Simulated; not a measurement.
input.yaml

```yaml
crystal:
  lattice:
    - [2.6407613569, 0.0, 0.0]
    - [-1.3203806784, 2.2869664204, 0.0]
    - [0.0, 0.0, 9.7847908672]
  atoms:
    - { symbol: Zn, position: [1.0, 0.0, 1.0] }
    - { symbol: Zn, position: [1.0, 1.0, 0.5] }
    - { symbol: Zn, position: [0.3333333333, 0.6666666667, 0.25] }
    - { symbol: Zn, position: [0.6666666667, 0.3333333333, 0.75] }
hamiltonian:
  xc: pbesol
  pseudopotentials:
    kind: paw
    paw:
      Zn: "pseudopotentials/Zn.paw"
basis:
  ecutwfc: 420
  fft_grid_basis: typed
kpoints:
  mp_grid: { grid: [16, 16, 4], shift: [0, 0, 0] }
magnetization:
  spin_polarized: false
scf:
  occupations: { method: fermi_dirac, width: 0.1 }
  lower_state_search: "off"
output:
  stress: true
  write_density: true
  write_potential: true
  elf: true
  volumetric_format: npy
```

Output

```
Warning: the record states the generating functional pbe (its physics header spells it `PBE`), which answers neither for hamiltonian.xc's functional nor for the pbesol family's — results may be inconsistent (PPs are generated against a specific XC)
Engine: dft, x86_64-unknown-linux-gnu
Pseudopotentials: kind: paw
Pseudopotential: Zn, paw, valence charge 12, recommended cutoff 420 eV (normal) 
Functional definition: PBEsol
  exchange = pbesol_x
  correlation = pbesol_c
Crystal: 4 atoms, lattice volume = 59.094 Å³
Basis set: ecut = 420 eV, 1167 PW (Γ)
Bands: 29, of which v1, the nominal top of the filled ones, is band 24 counted from 1 (23 counted from 0)
Symmetry: 24 space group operations
Space group: P63/mmc (ITA 194), of the structure as read, at distance tolerance 3.9e-5 Å
k-points: 90 of 1024
Non-local potential: Zn, projectors of the file, l = 0: 2, l = 1: 2, l = 2: 3, l = 3: 1
PAW form: soft (Blöchl's): semilocal exchange-correlation on the pseudo side does not see the compensation charge
PAW frozen core: Zn, regenerated for the run's functional, and the local potential with it (the file was generated under x = pbe(κ = 0.804, μ = 0.2195149727645171), c = pbe(β = 0.06672455060314922))
PAW one-centre angular grid: Zn, 590 points (default); XC on 64 Gauss nodes
Initial density: superposition of atomic densities (neutral atoms: chi_scale 0, normalization atom), corrected by the library's trained network
Initial wavefunctions: pseudopotential atomic-orbital guess
Functional: x = pbesol(κ = 0.804, μ = 0.12345679012345678), c = pbesol(β = 0.046)
SCF iter   1: F=—  HF=-13123.592349 eV  |F-HF|=—  |Δ(HF+E_count)|=         —  Δρ=5.06e-3  dr2=8.59e-3  ethr=1.77e-3  ⟨swp⟩=5.9  Hψ=10920  notcnv=0
SCF iter   2: F=—  HF=-13123.590672 eV  |F-HF|=—  |Δ(HF+E_count)|=   1.68e-3  Δρ=8.02e-4  dr2=3.06e-4  ethr=1.79e-5  ⟨swp⟩=2.0  Hψ=5394  notcnv=0
SCF iter   3: F=—  HF=-13123.590114 eV  |F-HF|=—  |Δ(HF+E_count)|=   5.58e-4  Δρ=5.66e-4  dr2=1.54e-4  ethr=6.37e-7  ⟨swp⟩=2.0  Hψ=4777  notcnv=0
SCF iter   4: F=—  HF=-13123.590094 eV  |F-HF|=—  |Δ(HF+E_count)|=   2.03e-5  Δρ=3.94e-4  dr2=1.33e-4  ethr=3.21e-7  ⟨swp⟩=2.0  Hψ=4735  notcnv=0
SCF iter   5: F=—  HF=-13123.590053 eV  |F-HF|=—  |Δ(HF+E_count)|=   4.08e-5  Δρ=7.32e-5  dr2=1.12e-6  ethr=2.78e-7  ⟨swp⟩=2.2  Hψ=4413  notcnv=0
SCF iter   6: F=—  HF=-13123.590055 eV  |F-HF|=—  |Δ(HF+E_count)|=   2.19e-6  Δρ=3.82e-5  dr2=2.93e-7  ethr=2.34e-9  ⟨swp⟩=2.0  Hψ=4453  notcnv=0
SCF iter   7: F=-13123.590056 eV  HF=-13123.590056 eV  |F-HF|=1.39e-9  |Δ(HF+E_count)|=   6.89e-7  Δρ=4.50e-6  dr2=6.63e-9  ethr=2.08e-10  ⟨swp⟩=10.3  Hψ=21830  notcnv=0
SCF 1 converged in 7 iterations: F = -13123.590056 eV  dr2 = 6.63e-9
SCF converged after 7 iterations
Free energy (F): -13123.590056 eV
Harris-Foulkes:  -13123.590056 eV  (|F-HF|=1.39e-9)
Internal energy: -13123.568557 eV  (E = F + TS)
E sigma→0 (E₀):  -13123.579306 eV
Entropy (-TS):   -0.021499 eV (-5.375 meV/atom)
Fermi energy:    11.328397 eV
--- Per-component energies (eV) ---
  E_band       = 205.201454
  E_kinetic    = 525.538182
  E_local      = -6076.398510  (includes V_loc(G=0)·N_el)
  E_nonlocal   = 2446.361219
  E_hartree    = 2542.945138
  E_xc         = -545.830439
  E_vxc        = -213.916921  (∫ρ·V_xc dr)
  E_paw        = -7150.313019  (= ΣΔE_a)
  E_vpaw       = -1562.278963  (= ΣTr[D̂ρ^β])
  E_aug_tail   = -0.001493  (compensation charges beyond the density's cutoff)
  E_ewald      = -4869.059054
  E_core_change = 3.189420  (= ΣΔE_core)
  E_smearing   = -0.021499  (= −TS)
  E_closure    = -0.000000  (closes the sum)
  Σ components = -13123.590056   (vs F -13123.590056, Δ=0.00e0)
--- Stress (GPa, compression-positive) ---
       -3.308957      -0.000000      -0.000000
       -0.000000      -3.308957       0.000000
       -0.000000       0.000000      -2.952724
  P = ⅓ Tr σ = -3.1902 GPa (-31.902 kbar)
--- Band table (eV; the first three rows and the last of 90) ---
  k-point 0: bands = ["0.6626", "1.9892", "1.9923", "2.6099", "3.3678", "3.6000", "3.6000", "3.6068", "3.6068", "3.6216", "3.6335", "3.6442", "3.6442", "3.6507", "3.6507", "4.0222", "4.0222", "4.1293", "4.1293", "4.1336", "4.1336", "4.2428", "4.2428", "7.5207", "8.3311", "16.0092", "16.0104", "25.1528", "28.7726"]
  k-point 1: bands = ["0.7596", "1.4843", "2.3728", "2.5974", "3.3687", "3.4345", "3.6024", "3.6024", "3.6076", "3.6076", "3.6429", "3.6429", "3.6480", "3.6480", "4.0311", "4.0311", "4.0906", "4.0906", "4.1524", "4.1729", "4.1729", "4.2340", "4.2340", "6.3508", "9.7140", "13.7303", "18.4414", "23.5383", "29.1298"]
  k-point 2: bands = ["1.0436", "1.0436", "2.5421", "2.5421", "3.3800", "3.3800", "3.6067", "3.6067", "3.6067", "3.6067", "3.6434", "3.6434", "3.6434", "3.6434", "4.0556", "4.0556", "4.0556", "4.0556", "4.2091", "4.2091", "4.2091", "4.2091", "5.0973", "5.0973", "11.6231", "11.6231", "20.9907", "20.9907", "29.3450"]
  k-point 89: bands = ["3.2504", "3.2504", "3.3553", "3.3553", "3.4227", "3.4227", "3.4576", "3.4576", "3.6148", "3.6148", "3.6474", "3.6474", "3.8153", "3.8153", "3.9327", "3.9327", "4.1596", "4.1596", "4.2272", "4.2272", "10.5299", "10.5299", "12.2206", "12.2206", "12.4397", "12.4397", "13.7464", "13.7464", "15.3719"]
```

Command:

```sh
dft run input.yaml --threads 2 --pin off --max-ram 5120MiB --backend cpu --events-out ev --progress --plain --runs-dir out
```

On 2 threads of AMD EPYC 9R45 (Zen 5) (shared host) this took about 2.7 s of wall time and 4.9 s of CPU time.
